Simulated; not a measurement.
Input

```yaml
crystal:
  lattice:
    - [2.7505001182, 0.0, 0.0]
    - [-1.3752500591, 2.3820029755, 0.0]
    - [0.0, 0.0, 4.4915666931]
  atoms:
    - { symbol: Pd, position: [0.3333333333, 0.6666666667, 0.25], spin: 0.5 }
    - { symbol: Pd, position: [0.6666666667, 0.3333333333, 0.75], spin: 0.5 }
hamiltonian:
  xc: r2scan
  pseudopotentials:
    kind: paw
    paw:
      Pd: "pseudopotentials/Pd.paw"
basis:
  ecutwfc: 500
  fft_grid_basis: typed
kpoints:
  mp_grid: { grid: [13, 13, 7], shift: [0, 0, 0] }
magnetization:
  spin_polarized: true
scf:
  occupations: { method: fermi_dirac, width: 0.05 }
relax:
  max_steps: 60
  f_tol: 0.01
  cell: {}
```

and its output:

```
Engine: dft, x86_64-unknown-linux-gnu
Pseudopotentials: kind: paw
Pseudopotential: Pd, paw, valence charge 18, recommended cutoff 500 eV (meta_gga) 
Functional definition: r2SCAN
  parameter k0 = 0.174
  parameter k1 = 0.065
  parameter a1 = 4.9479
  exchange = r2scan_x(k0 = k0, k1 = k1, a1 = a1)
  correlation = r2scan_c
Crystal: 2 atoms, lattice volume = 29.427 Å³
Basis set: ecut = 500 eV, 713 PW (Γ), exchange–correlation on 96×96×144 points (64 copies of the dense FFT grid, shifted against one another)
Bands: 23, of which v1, the nominal top of the filled ones, is band 18 counted from 1 (17 counted from 0)
Symmetry: 24 space group operations
Space group: P63/mmc (ITA 194), of the structure as read, at distance tolerance 3.1e-5 Å
Magnetic group: BNS 194.263 (UNI 1493), of the structure as read, at distance tolerance 3.1e-5 Å
k-points: 84 of 1183
Non-local potential: Pd, projectors of the file, l = 0: 2, l = 1: 2, l = 2: 2, l = 3: 1
PAW form: soft (Blöchl's): semilocal exchange-correlation on the pseudo side does not see the compensation charge
PAW frozen core: Pd, regenerated for the run's functional (the file was generated under x = pbe(κ = 0.804, μ = 0.2195149727645171), c = pbe(β = 0.06672455060314922))
PAW one-centre angular grid: Pd, 590 points (default); XC on 160 Gauss nodes
Initial density: superposition of atomic densities (chi_scale 0.1, normalization cell)
Starting moments: Σ|m| = 1 μB on 2 of 2 sites
Initial wavefunctions: pseudopotential atomic-orbital guess
Functional: x = r2scan, c = r2scan; τ floored in thin density (d = 2e-4 eV/Å³)
SCF iter   1: F=—  HF=-13972.549043 eV  |F-HF|=—  |Δ(HF+E_count)|=         —  Δρ=6.50e-2 (↑6.50e-2 ↓6.29e-2)  dr2=4.85e0  dr2_τ=2.18e-2  dr2_m=6.99e-3  M=0.901 μB ∫|m|=0.924 μB  β_m=0.30  ethr=3.10e-3  ⟨swp⟩=5.3  Hψ=15925  notcnv=0
spin=Collinear: Kerker preconditioning applied to the charge; magnetization (m = ρ↑ − ρ↓) channel mixes plain (no charge-response kernel on spin).
SCF iter   2: F=—  HF=-13971.662612 eV  |F-HF|=—  |Δ(HF+E_count)|=   8.86e-1  Δρ=3.75e-2 (↑3.75e-2 ↓3.71e-2)  dr2=1.67e0  dr2_τ=1.97e-2  dr2_m=3.98e-3  M=0.879 μB ∫|m|=0.914 μB  β_m=0.30  ethr=3.10e-3  ⟨swp⟩=2.7  Hψ=7584  notcnv=0  defer=60  κ⁻¹=1.0e0(r=1)
SCF iter   3: F=—  HF=-13971.345367 eV  |F-HF|=—  |Δ(HF+E_count)|=   3.17e-1  Δρ=1.41e-2 (↑1.06e-2 ↓1.41e-2)  dr2=7.62e-2  dr2_τ=9.14e-3  dr2_m=5.08e-3  M=0.800 μB ∫|m|=0.852 μB  β_m=0.30  ethr=3.10e-3  ⟨swp⟩=2.1  Hψ=6258  notcnv=0  defer=60  κ⁻¹=1.3e-3(r=2)
SCF iter   4: F=—  HF=-13971.425009 eV  |F-HF|=—  |Δ(HF+E_count)|=   7.96e-2  Δρ=6.49e-3 (↑3.66e-3 ↓6.49e-3)  dr2=1.27e-2  dr2_τ=4.26e-4  dr2_m=3.18e-3  M=0.788 μB ∫|m|=0.844 μB  β_m=0.30  ethr=2.12e-4  ⟨swp⟩=3.0  Hψ=8575  notcnv=0  defer=72  κ⁻¹=6.6e-6(r=3)
...
SCF iter   4: F=—  HF=-13971.442919 eV  |F-HF|=—  |Δ(HF+E_count)|=  3.27e-10  Δρ=2.57e-7 (↑2.57e-7 ↓2.14e-7)  dr2=2.10e-11  dr2_τ=1.16e-12  dr2_m=2.68e-12  M=0.774 μB ∫|m|=0.856 μB  β_m=1.20  ethr=1.00e-12  ⟨swp⟩=2.0  Hψ=5563  notcnv=0  κ⁻¹=1.4e-2(r=3)
SCF iter   5: F=-13971.442919 eV  HF=-13971.442919 eV  |F-HF|=3.09e-11  |Δ(HF+E_count)|=  3.64e-11  Δρ=1.74e-7 (↑1.63e-7 ↓1.74e-7)  dr2=7.83e-12  dr2_τ=5.62e-13  dr2_m=3.49e-14  M=0.774 μB ∫|m|=0.856 μB  ethr=1.00e-12  ⟨swp⟩=4.8  Hψ=14279  notcnv=0
SCF 8 converged in 5 iterations: F = -13971.442919 eV  dr2 = 7.83e-12
relax step   8: F+E_penalty+E_count = -13971.44291870 eV  Δ(F+E_penalty+E_count) = -1.354e-5 eV  max|allowed force component| = 2.313e-17 eV/Å  Δτ_max = 0.0000 Å  P = +0.000 GPa  Ω = 30.083 Å³  stress off target by 5.03e-4 GPa  SCF on the basis re-selected at this cell (its energy is not comparable with the rows above)  (5 SCF iters)
basis re-selected at this cell: Δ(F+E_penalty+E_count) = -1.354e-5 eV, ΔP = +0.000 GPa vs the last step (what re-selecting the basis moved, of the pressure what is left beyond the Pulay correction that the steps carried, after the strain that the cell walked since its last selection, with what the two solves' SCF thresholds leave and, on support functions, any second-order correction that the steps lacked; it is no measure of the basis error at this ecutwfc). This SCF's stress stands 5.03e-4 GPa from its target on what of the cell is left free (relax.cell.stress_tol is 5.00e-2 GPa) and its largest allowed force component is 2.31e-17 eV/Å (relax.f_tol is 1.00e-2 eV/Å): within both
SCF converged after 5 iterations
Stability not checked: this state was not tested for a lower state beside it, because the mixer in use, unlike msr1, does not test its closes by its own steps (another_mixer; see scf.mixing.algorithm and scf.lower_state_search)
Magnetization: 0.7742 μB (18.3871 up, 17.6129 down)
Absolute magnetization: 0.8563 μB (∫|ρ↑−ρ↓|, with the PAW one-centre terms)
Spin contamination: 0.0049 ħ² per cell (⟨S²⟩ above its minimum at these occupations)
Per-site moments (μB) at R_I (Å): [(0.40581680907948203, 1.1337265272114272), (0.405816809079482, 1.1337265272114272)]
Free energy (F): -13971.442919 eV
Harris-Foulkes:  -13971.442919 eV  (|F-HF|=3.09e-11)
Internal energy: -13971.418435 eV  (E = F + TS)
E sigma→0 (E₀):  -13971.430677 eV
Entropy (-TS):   -0.024484 eV (-12.242 meV/atom)
Fermi energy:    19.159507 eV
--- Per-component energies (eV) ---
  E_band       = -323.835511
  E_kinetic    = 1030.566890
  E_local      = -3563.559407  (includes V_loc(G=0)·N_el)
  E_nonlocal   = 435.785485
  E_hartree    = 1449.811922
  E_xc         = -320.362950
  E_vxc        = -464.541055  (∫ρ·V_xc dr)
  E_paw        = -7544.445927  (= ΣΔE_a)
  E_vpaw       = -695.840425  (= ΣTr[D̂ρ^β])
  E_aug_tail   = 0.000218  (compensation charges beyond the density's cutoff)
  E_vtau       = 34.128905  (kinetic-family band-sum trace: ∫τ·v_τ [+ j·A + Jᵃ·Aᵃ] dr)
  E_ewald      = -5458.310493
  E_core_change = -0.904173  (= ΣΔE_core)
  E_smearing   = -0.024484  (= −TS)
  E_closure    = -0.000000  (closes the sum)
  Σ components = -13971.442919   (vs F -13971.442919, Δ=0.00e0)
--- Forces (eV/Å), atoms counted from 1 ---
  atom   1  Pd    -0.00000000    -0.00000000     0.00000000
  atom   2  Pd     0.00000000     0.00000000    -0.00000000
  max |Σ_I F_I| component: 4.63e-18 eV/Å
--- Stress (GPa, compression-positive) ---
       -0.000012       0.000000      -0.000000
       -0.000000      -0.000012      -0.000000
       -0.000000      -0.000000       0.000503
  P = ⅓ Tr σ = 0.0002 GPa (0.002 kbar)
--- Relaxed structure (6 steps of the walk, 6 accepted, 2 SCFs on fresh bases) ---
  F+E_penalty+E_count = -13971.44291870 eV   max|allowed force component| = 2.313e-17 eV/Å   (the final SCF, on the basis selected at the relaxed cell)
  cell:  # Å, volume = 30.0827 Å³
    - [2.748427944754975, 1.3727007520277265e-33, 1.0294836742228528e-33]
    - [-1.3742139723774875, 2.380208420628862, 1.0162227313609233e-18]
    - [2.0547350266987078e-33, 1.9162159829037592e-18, 4.59850898739974]
  atoms:
    - { symbol: Pd, position: [0.3333333333333333, 0.6666666666666666, 0.24999999999999997] }
    - { symbol: Pd, position: [0.6666666666666666, 0.3333333333333333, 0.7499999999999998] }
```

Launched by

```sh
dft run input.yaml --threads 1 --pin off --max-ram 3584MiB --backend cpu --events-out ev --progress --plain --runs-dir out
```

On 1 thread of Intel(R) Xeon(R) Platinum 8259CL CPU @ 2.50GHz (Skylake/Cascade Lake) (shared host) this took about 150 s of wall time and 150 s of CPU time.
